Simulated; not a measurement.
The numbers come from plane-wave PAW DFT: r2SCAN, no spin polarisation, 500 eV, 8×8×4 Γ-centred k points, fermi-dirac occupations (width 0.1149 eV). Nothing was relaxed.

Computed maps in the lattice plane spanned by a (left to right, 5.05 Å, 15 points from zero) and b (bottom to top, 5.05 Å, 15 points from zero), 120° apart, at height 0.250 along c. The fields are smooth PAW ones with compensation charges, not the true ones near nuclei.

Valence density. Digits on a logarithmic scale: 0 up to 0.03 e/Å³, each further digit a factor of 1.6, 9 from 1.3 e/Å³ up:
```
995345555543599
853456776543589
334577777543344
245775577542222
356750576532112
457755775421112
457777754321123
456776543211123
455555432100123
344443221000122
233322111001112
355321111111112
898421122221124
999422233322249
998323444432389
```

Problem. The cell is Na$_{3}$P. Which atoms lie within 0.2 Å of this plane, and where (fractions of a and b)?

Solution. P at (0.33, 0.67), Na at (0.00, 0.00). The whole cell:
```xyz
8
Lattice="5.0527 0.0000 0.0000 -2.5264 4.3758 0.0000 0.0000 0.0000 8.9197" Properties=species:S:1:pos:R:3 pbc="T T T"
P    -0.0003    2.9173    2.2299
P     2.5261    1.4584    6.6898
Na    0.0000    0.0000    2.2299
Na    0.0000    0.0000    6.6898
Na   -0.0003    2.9173    5.2002
Na    2.5261    1.4584    0.7403
Na   -0.0003    2.9173    8.1794
Na    2.5264    1.4589    3.7195
```

Origin: a known structure type with other elements, at an estimated volume, so it need not be a known compound.

Run time: the run behind this (8 atoms in its input) needed 91 s of wall time on one thread (processor not recorded). The program was a development build.
